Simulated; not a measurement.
This run works on a generated trial structure, not on a known crystal.

Input and command of a plane-wave DFT calculation:

```yaml
crystal:
  lattice:
    - [7.9960204133, 0.0, 0.887206205]
    - [0.0, 7.1116053839, 0.0]
    - [-2.4690216449, 0.0, 5.7358349932]
  atoms:
    - { symbol: Be, position: [0.0398170901, 0.4999575197, 0.5162769366] }
    - { symbol: Be, position: [0.0398170901, 0.5000424803, 0.0162769366] }
    - { symbol: I, position: [0.8650756406, 0.6887470826, 0.7005983876] }
    - { symbol: I, position: [0.8650756406, 0.3112529174, 0.2005983876] }
    - { symbol: I, position: [0.2145585396, 0.6887470826, 0.3319554856] }
    - { symbol: I, position: [0.2145585396, 0.3112529174, 0.8319554856] }
basis:
  ecutwfc: 420
kpoints:
  mp_grid: { grid: [4, 4, 4] }
hamiltonian:
  xc: pbe
scf:
  occupations: { method: gaussian, width: 0.02 }
output:
  forces: true
  stress: true
  eigenvalues: true
  write_density: true
  write_potential: true
  elf: true
  volumetric_format: npy
relax:
  adjacent_minimum: "off"
  f_tol: 0.01
  max_steps: 30
  cell: { stress_tol: 0.1, fix: [volume] }
```

```bash
dft run input.yaml --threads 1 --pin off --max-ram 2560MiB --backend cpu --events-out ev --progress --plain --runs-dir out
```

Processor: Intel(R) Xeon(R) 6975P-C (Granite Rapids), 1 thread, on a host shared with other jobs.

Problem. Estimate time, memory and problem size.

Solution. About 81 s, peak memory 0.73 GiB. It solves 44 bands at 30 k points (after reduction by symmetry) with about 6679 plane waves, in 32 SCF iterations over 5 ionic steps.
